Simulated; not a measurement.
An input:

```yaml
crystal:
  lattice:
    - [14.0, 0.0, 0.0]
    - [0.0, 14.4, 0.0]
    - [0.0, 0.0, 14.8]
  atoms:
    - { symbol: Bi, position: [0.5, 0.5, 0.5], spin: 1.0 }
  symmetry: { detect: false, time_reversal: true }
hamiltonian:
  xc: lda
  pseudopotentials:
    kind: paw
    paw:
      Bi: "pseudopotentials/Bi.paw"
basis:
  ecutwfc: 420
  fft_grid_basis: typed
kpoints:
  mp_grid: { grid: [1, 1, 1], shift: [0, 0, 0] }
magnetization:
  spin_polarized: true
scf:
  occupations: { method: fermi_dirac, width: 0.01 }
```

Output

```
Warning: the record states the generating functional pbe (its physics header spells it `PBE`), which answers neither for hamiltonian.xc's functional nor for the lda family's — results may be inconsistent (PPs are generated against a specific XC)
Engine: dft, aarch64-unknown-linux-gnu
Pseudopotentials: kind: paw
Pseudopotential: Bi, paw, valence charge 15, recommended cutoff 420 eV (normal) 
Functional definition: SPW92
  exchange = slater_x
  correlation = pw_c
Crystal: 1 atoms, lattice volume = 2983.680 Å³
Basis set: ecut = 420 eV, 58327 PW (Γ)
Bands: 12, of which v1, the nominal top of the filled ones, is band 8 counted from 1 (7 counted from 0)
Symmetry: 1 space group operations
k-points: 1
Non-local potential: Bi, projectors of the file, l = 0: 2, l = 1: 2, l = 2: 2, l = 3: 2
PAW form: soft (Blöchl's): semilocal exchange-correlation on the pseudo side does not see the compensation charge
PAW frozen core: Bi, regenerated for the run's functional, and the local potential with it (the file was generated under x = pbe(κ = 0.804, μ = 0.2195149727645171), c = pbe(β = 0.06672455060314922))
PAW one-centre angular grid: Bi, 590 points (default); XC on 64 Gauss nodes
Initial density: superposition of atomic densities (neutral atoms: chi_scale 0, normalization atom)
Starting moments: Σ|m| = 1 μB on 1 of 1 site
Initial wavefunctions: pseudopotential atomic-orbital guess
Functional: x = slater, c = lda
iter 1 solved again at ethr=2.68e-5 eV; its pass at ethr=3.10e-3 eV (dr2=4.02e-3 eV) is discarded
SCF iter   1: F=—  HF=-12081.535380 eV  |F-HF|=—  |Δ(HF+E_count)|=         —  Δρ=4.51e-3 (↑4.51e-3 ↓4.29e-3)  dr2=4.62e-3  dr2_m=5.29e-1  M=3.000 μB ∫|m|=3.000 μB  β_m=1.00  ethr=2.68e-5  ⟨swp⟩=6.0  Hψ=254  notcnv=0
spin=Collinear: Resta preconditioning applied to the charge; magnetization (m = ρ↑ − ρ↓) channel mixes plain (no charge-response kernel on spin).
SCF iter   2: F=—  HF=-12082.355380 eV  |F-HF|=—  |Δ(HF+E_count)|=   8.20e-1  Δρ=3.89e-4 (↑3.89e-4 ↓3.07e-4)  dr2=5.74e-3  dr2_m=2.89e-3  M=3.000 μB ∫|m|=3.000 μB  β_m=1.00  ethr=2.68e-5  ⟨swp⟩=9.0  Hψ=94  notcnv=0
SCF iter   3: F=—  HF=-12082.367772 eV  |F-HF|=—  |Δ(HF+E_count)|=   1.24e-2  Δρ=1.62e-4 (↑1.62e-4 ↓8.34e-5)  dr2=4.70e-3  dr2_m=6.12e-5  M=3.000 μB ∫|m|=3.000 μB  β_m=1.00  ethr=2.68e-5  ⟨swp⟩=3.5  Hψ=43  notcnv=0
SCF iter   4: F=—  HF=-12082.376762 eV  |F-HF|=—  |Δ(HF+E_count)|=   8.99e-3  Δρ=7.34e-5 (↑7.34e-5 ↓2.36e-5)  dr2=6.36e-4  dr2_m=3.25e-5  M=3.000 μB ∫|m|=3.000 μB  β_m=1.00  ethr=2.68e-5  ⟨swp⟩=7.0  Hψ=68  notcnv=0
SCF iter   5: F=—  HF=-12082.381791 eV  |F-HF|=—  |Δ(HF+E_count)|=   5.03e-3  Δρ=2.14e-5 (↑2.09e-5 ↓2.14e-5)  dr2=3.72e-5  dr2_m=6.53e-6  M=3.000 μB ∫|m|=3.000 μB  β_m=1.00  ethr=4.24e-6  ⟨swp⟩=5.5  Hψ=56  notcnv=0
SCF iter   6: F=—  HF=-12082.384662 eV  |F-HF|=—  |Δ(HF+E_count)|=   2.87e-3  Δρ=1.42e-5 (↑1.42e-5 ↓1.34e-5)  dr2=2.19e-5  dr2_m=3.75e-6  M=3.000 μB ∫|m|=3.000 μB  β_m=1.00  ethr=2.48e-7  ⟨swp⟩=5.5  Hψ=59  notcnv=0
SCF iter   7: F=—  HF=-12082.386151 eV  |F-HF|=—  |Δ(HF+E_count)|=   1.49e-3  Δρ=8.40e-6 (↑7.67e-6 ↓8.40e-6)  dr2=6.82e-6  dr2_m=1.35e-6  M=3.000 μB ∫|m|=3.000 μB  β_m=0.30  ethr=1.46e-7  ⟨swp⟩=2.0  Hψ=39  notcnv=0
Mixer restart at iter 7: flushing history
spin-set hold released at iteration 7 (site moments contracting): the magnetisation degrees of freedom join the quasi-Newton model from the next iteration; the mixer history was flushed
SCF iter   8: F=—  HF=-12082.386938 eV  |F-HF|=—  |Δ(HF+E_count)|=   7.87e-4  Δρ=9.59e-6 (↑9.59e-6 ↓9.44e-6)  dr2=2.11e-6  dr2_m=2.33e-6  M=3.000 μB ∫|m|=3.000 μB  β_m=0.65  ethr=4.55e-8  ⟨swp⟩=2.0  Hψ=45  notcnv=0
SCF iter   9: F=—  HF=-12082.387765 eV  |F-HF|=—  |Δ(HF+E_count)|=   8.27e-4  Δρ=6.92e-6 (↑5.05e-6 ↓6.92e-6)  dr2=2.66e-7  dr2_m=9.48e-7  M=3.000 μB ∫|m|=3.000 μB  β_m=0.72  ethr=1.40e-8  ⟨swp⟩=4.5  Hψ=63  notcnv=0
SCF iter  10: F=—  HF=-12082.387765 eV  |F-HF|=—  |Δ(HF+E_count)|=   8.32e-8  Δρ=2.20e-6 (↑2.20e-6 ↓1.47e-6)  dr2=2.86e-8  dr2_m=8.94e-8  M=3.000 μB ∫|m|=3.000 μB  β_m=0.79  ethr=6.67e-10  ⟨swp⟩=2.5  Hψ=56  notcnv=0
SCF iter  11: F=—  HF=-12082.387765 eV  |F-HF|=—  |Δ(HF+E_count)|=   1.54e-8  Δρ=5.36e-7 (↑2.97e-7 ↓5.36e-7)  dr2=1.53e-8  dr2_m=2.37e-9  M=3.000 μB ∫|m|=3.000 μB  β_m=0.71  ethr=1.90e-10  ⟨swp⟩=2.5  Hψ=56  notcnv=0
iter 12 did not close the SCF: its close was put off for the exchange–correlation potential of the local minority spin (scf_convergence_deferred on its scf_iter line)
SCF iter  12: F=-12082.387765 eV  HF=-12082.387765 eV  |F-HF|=1.09e-11  |Δ(HF+E_count)|=   7.56e-9  Δρ=1.18e-8 (↑1.18e-8 ↓1.08e-8)  dr2=2.14e-12  dr2_m=3.12e-12  M=3.000 μB ∫|m|=3.000 μB  β_m=0.77  ethr=1.02e-10  ⟨swp⟩=2.5  Hψ=50  notcnv=0
Mixer restart at iter 12: flushing history
SCF iter  13: F=—  HF=-12082.387756 eV  |F-HF|=—  |Δ(HF+E_count)|=         —  Δρ=8.22e-9 (↑8.22e-9 ↓7.05e-9)  dr2=3.20e-12  dr2_m=6.85e-13  M=3.000 μB ∫|m|=3.000 μB  β_m=0.77  ethr=6.34e-8  ⟨swp⟩=3.5  Hψ=39  notcnv=0
iter 14 did not close the SCF: its close was put off for the readings that it lacked (scf_convergence_deferred on its scf_iter line)
SCF iter  14: F=-12082.387756 eV  HF=-12082.387756 eV  |F-HF|=1.82e-12  |Δ(HF+E_count)|=   4.15e-9  Δρ=3.40e-9 (↑2.68e-9 ↓3.40e-9)  dr2=3.19e-13  dr2_m=1.73e-13  M=3.000 μB ∫|m|=3.000 μB  β_m=0.88  ethr=1.00e-12  ⟨swp⟩=3.0  Hψ=44  notcnv=0
iter 15 did not close the SCF: its close was put off for the readings that it lacked (scf_convergence_deferred on its scf_iter line)
SCF iter  15: F=-12082.387756 eV  HF=-12082.387756 eV  |F-HF|=3.64e-12  |Δ(HF+E_count)|=   3.86e-9  Δρ=8.66e-10 (↑7.00e-10 ↓8.66e-10)  dr2=6.96e-14  dr2_m=7.67e-15  M=3.000 μB ∫|m|=3.000 μB  β_m=0.82  ethr=1.00e-12  ⟨swp⟩=1.0  Hψ=56  notcnv=0
iter 16 did not close the SCF: its close was put off for the readings that it lacked (scf_convergence_deferred on its scf_iter line)
SCF iter  16: F=-12082.387756 eV  HF=-12082.387756 eV  |F-HF|=3.64e-12  |Δ(HF+E_count)|=    0.00e0  Δρ=4.94e-10 (↑4.94e-10 ↓2.00e-10)  dr2=6.82e-15  dr2_m=2.35e-15  M=3.000 μB ∫|m|=3.000 μB  β_m=0.89  ethr=1.00e-12  ⟨swp⟩=1.0  Hψ=56  notcnv=0
iter 17 did not close the SCF: its close was put off for the readings that it lacked (scf_convergence_deferred on its scf_iter line)
SCF iter  17: F=-12082.387756 eV  HF=-12082.387756 eV  |F-HF|=1.09e-11  |Δ(HF+E_count)|=  3.64e-12  Δρ=1.17e-10 (↑1.17e-10 ↓8.96e-11)  dr2=1.06e-15  dr2_m=1.25e-16  M=3.000 μB ∫|m|=3.000 μB  β_m=0.89  ethr=1.00e-12  ⟨swp⟩=1.0  Hψ=56  notcnv=0
iter 18 did not close the SCF: its close was put off for the readings that it lacked (scf_convergence_deferred on its scf_iter line)
SCF iter  18: F=-12082.387756 eV  HF=-12082.387756 eV  |F-HF|=1.82e-12  |Δ(HF+E_count)|=  1.82e-12  Δρ=4.60e-11 (↑4.60e-11 ↓3.73e-11)  dr2=7.10e-17  dr2_m=2.43e-17  M=3.000 μB ∫|m|=3.000 μB  β_m=0.86  ethr=1.00e-12  ⟨swp⟩=1.0  Hψ=56  notcnv=0
SCF iter  19: F=-12082.387756 eV  HF=-12082.387756 eV  |F-HF|=3.64e-12  |Δ(HF+E_count)|=  5.46e-12  Δρ=1.38e-11 (↑1.38e-11 ↓9.77e-12)  dr2=4.67e-18  dr2_m=2.50e-18  M=3.000 μB ∫|m|=3.000 μB  ethr=1.00e-12  ⟨swp⟩=1.0  Hψ=56  notcnv=0
SCF 1 converged in 19 iterations: F = -12082.387756 eV  dr2 = 4.67e-18
iteration 19: the least curvature of the free energy that was read at this close is 0.851 (0.985 in the run's own bands): not negative
SCF converged after 19 iterations
Magnetization: 3.0000 μB (9.0000 up, 6.0000 down)
Absolute magnetization: 3.0182 μB (∫|ρ↑−ρ↓|, with the PAW one-centre terms)
Spin contamination: 0.0009 ħ² per cell (⟨S²⟩ above its minimum at these occupations)
Per-site moments (μB) at R_I (Å): [(2.9999557764075315, 5.775)]
Free energy (F): -12082.387756 eV
Harris-Foulkes:  -12082.387756 eV  (|F-HF|=3.64e-12)
Internal energy: -12082.387756 eV  (E = F + TS)
E sigma→0 (E₀):  -12082.387756 eV
Fermi energy:    -4.357595 eV
--- Per-component energies (eV) ---
  E_band       = -311.942702
  E_kinetic    = 302.586529
  E_local      = -3509.736434  (includes V_loc(G=0)·N_el)
  E_nonlocal   = 563.230969
  E_hartree    = 1381.194167
  E_xc         = -147.723659
  E_vxc        = -141.186566  (∫ρ·V_xc dr)
  E_paw        = -10352.914112  (= ΣΔE_a)
  E_vpaw       = -289.225008  (= ΣTr[D̂ρ^β])
  E_aug_tail   = -0.000526  (compensation charges beyond the density's cutoff)
  E_ewald      = -319.019804
  E_core_change = -0.004885  (= ΣΔE_core)
  E_smearing   = -0.000000  (= −TS)
  E_closure    = 0.000000  (closes the sum)
  Σ components = -12082.387756   (vs F -12082.387756, Δ=0.00e0)
--- Band table (eV) ---
  k-point 0 ↑: bands = ["-26.9612", "-26.9612", "-26.9612", "-26.9612", "-26.9612", "-14.9876", "-5.0960", "-5.0960", "-5.0960", "-0.5920", "0.3838", "0.5560"]
  k-point 0 ↓: bands = ["-26.6372", "-26.6372", "-26.6372", "-26.6372", "-26.6372", "-13.6754", "-3.6192", "-3.6192", "-3.6192", "-0.2982", "0.4942", "0.6458"]
```

Command:

```sh
dft run input.yaml --threads 4 --pin off --max-ram 8192MiB --backend cpu --events-out ev --progress --plain --runs-dir out
```

On 4 threads of Arm Neoverse V1 (shared host) this took about 16 s of wall time and 60 s of CPU time, with 1.4 GiB at the peak.
